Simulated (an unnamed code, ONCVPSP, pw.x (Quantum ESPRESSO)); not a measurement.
## From atom to crystal: ONCV potential for Zr

ONCVPSP 4.0.1.1 (patched build) input, shortened (lines: element, Z, core and valence counts, functional; n l f; lmax; l rc ep ncon nbas qcut; lloc lpopt rc5 dvloc0; l nproj debl; icmod fcfact rcfact), PBE, scalar-relativistic:

```
  Zr 40.00    6    4        4      upf
    1    0    2.00
    2    0    2.00
    2    1    6.00
    3    0    2.00
    3    1    6.00
    3    2   10.00
    4    0    2.00
    4    1    6.00
    4    2    2.00
    5    0    2.00
    2
    0    2.15    0.00    3    7    6.90
    1    2.15    0.00    4    7    7.10
    2    1.90    0.00    3    6    5.30
    4    2    1.20    4.00
    0    2    0.80
    1    3    3.20
    2    2    4.00
    3    4.00    1.35
```

Atomic tests: cutoffs needed: 14 Ha and 23 Ha (the cutoffs (Ha) at which the residual kinetic energy of the hardest occupied pseudo-wave falls to 1 and 0.1 mHa per electron); ghost test: no bound ghost flagged; no localised positive-energy state flagged; largest excitation error: -7.0 meV (all-electron minus pseudo) for 4s2 4p6 4d2 5s0, out of 4 test configurations.

Crystal test: bcc Zr in pw.x 7.5, no spin, 13³ k-points, Fermi–Dirac smearing 0.01 Ry, cutoffs 55/220 Ry. The reference is all-electron LAPW (unnamed code) with the same functional, mesh and smearing; V0 and B0 come from Birch–Murnaghan fits to the pressures at five volumes. Errors are pseudo minus all-electron; Δ is the rms difference of the E(V) curves that follow from these fits, minima aligned, over ±6 % about the mean V0. Mesh and smearing are coarse, so the numbers serve the comparison and aren't converged zero-temperature values; the lattice is a test structure that the element need not adopt.

| V (Å³/atom) | P all-electron (GPa) | P pseudo (GPa) |
| --- | --- | --- |
| 21.920 | 4.41 | 4.35 |
| 22.497 | 1.91 | 1.84 |
| 23.074 | -0.34 | -0.41 |
| 23.651 | -2.37 | -2.43 |
| 24.228 | -4.19 | -4.25 |

All-electron: a0 = 3.582 Å (V0 = 22.98 Å³/atom), B0 = 86.4 GPa.

Pseudopotential: mean pressure error (GPa): -0.07; a0 (Å): 3.581; a0 error (%): -0.03; B0 error (%): +0.2; Δ (meV/atom): 0.3.

Problem. At the middle volume, how do free energy and pressure move when the wave cutoff is lowered (ecutrho kept at four times it)?

Solution.

| cutoff (Ry) | shift of F (meV/atom) | shift of P (GPa) |
| --- | --- | --- |
| 25 | +188.8 | -7.55 |
| 33 | +13.9 | -0.51 |
| 44 | +1.7 | -0.09 |

The run at the middle volume (84 k-points, 7 iterations) took about 15 s on one core of a shared host (AMD EPYC 7R43 64-Core Processor, 256 threads, 1004 GiB, load 90).
